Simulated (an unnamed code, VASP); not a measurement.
**One calculation of Cs2I, two programs**

The input INCAR:

```
PREC     = Accurate       # precision mode
ENCUT    = 600            # plane-wave cutoff, eV
EDIFF    = 1E-6           # SCF threshold, eV
ISMEAR   = 0              # smearing method
SIGMA    = 0.1            # smearing width, eV
LREAL    = F              # projectors in reciprocal space
LASPH    = T              # aspherical terms in the spheres
NELM     = 100            # most SCF steps
ALGO     = Normal         # electronic algorithm
ISIF     = 3              # what is computed and relaxed
LWAVE    = F              # write WAVECAR
LCHARG   = F              # write CHGCAR
GGA      = PE             # functional
IBRION   = 2              # ionic algorithm
NSW      = 90             # ionic steps
EDIFFG   = -0.04          # ionic threshold
```

KPOINTS

```
Automatic mesh
0
Gamma
  4 4 4
```

The input POSCAR:

```
Cs2I
1.0
    0.0000000000      4.0269513996      4.0269513996
    4.0269513996      0.0000000000      4.0269513996
    4.0269513996      4.0269513996      0.0000000000
Cs I
2 1
Direct
    0.2500000000      0.2500000000      0.2500000000
    0.7500000000      0.7500000000      0.7500000000
    0.0000000000      0.0000000000      0.0000000000
```

Input for the unnamed code:

```yaml
crystal:
  lattice:
    - [0.0, 4.0269513996, 4.0269513996]
    - [4.0269513996, 0.0, 4.0269513996]
    - [4.0269513996, 4.0269513996, 0.0]
  atoms:
    - { symbol: Cs, position: [0.25, 0.25, 0.25] }
    - { symbol: Cs, position: [0.75, 0.75, 0.75] }
    - { symbol: I, position: [0.0, 0.0, 0.0] }
basis:
  ecutwfc: 420
kpoints:
  mp_grid: { grid: [4, 4, 4] }
hamiltonian:
  xc: pbe
scf:
  occupations: { method: gaussian, width: 0.1 }
  lower_state_search: "off"
output:
  forces: true
  stress: true
  eigenvalues: true
relax:
  adjacent_minimum: "off"
  f_tol: 0.04
  max_steps: 70
  cell: { stress_tol: 0.4 }
```

Alike in both runs: task relaxation of cell and atoms; functional PBE; k mesh 4 × 4 × 4; occupations gaussian, width 0.1 eV; no spin polarisation.

```csv
,VASP,unnamed code
version,VASP 6.6.1,unnamed code
potentials or method,"VASP PAW PBE potentials, release 64 (Cs_sv, I)","scalar-relativistic, plane waves, PAW"
plane-wave cutoff (eV),600,420
valence electrons in the cell,25,35
```

The unnamed code gave:

```
gap on the k mesh at the Fermi level, each at its own relaxed structure (eV) : none
relaxed volume (Å³/atom)                                                     : 68.70
relaxed cell length with the largest relative difference (Å)                 : 6.630
energy change over the relaxation (meV/atom)                                 : -361
```

Problem. Estimate VASP's values.

Solution. gap on the k mesh at the Fermi level, each at its own relaxed structure (eV): none; relaxed volume (Å³/atom): 72.06; relaxed cell length with the largest relative difference (Å): 6.737; energy change over the relaxation (meV/atom): -369.

A gap of «none» marks a metal or a gap that the smearing closes. The two sets of potentials don't hold the same shells in valence.

Caveats: the volume moved by over 15 % (VASP); an odd number of electrons without spin polarisation forces a metal; a magnetic or distorted state may lie lower. Spin-orbit coupling is left out, which matters for the levels of Cs, I.

Run times:

- unnamed code: 8.8 s of wall time on 1 thread of an Intel Xeon 6975P-C (Granite Rapids), started by `dft run input.yaml --threads 1 --pin off --max-ram 2560MiB --backend cpu --events-out ev --progress --plain --runs-dir out`.

Each time is that of a single run on a shared host, so it is rough. The unnamed code's time covers its whole relaxation, of 7 steps. The unnamed code was a development build.
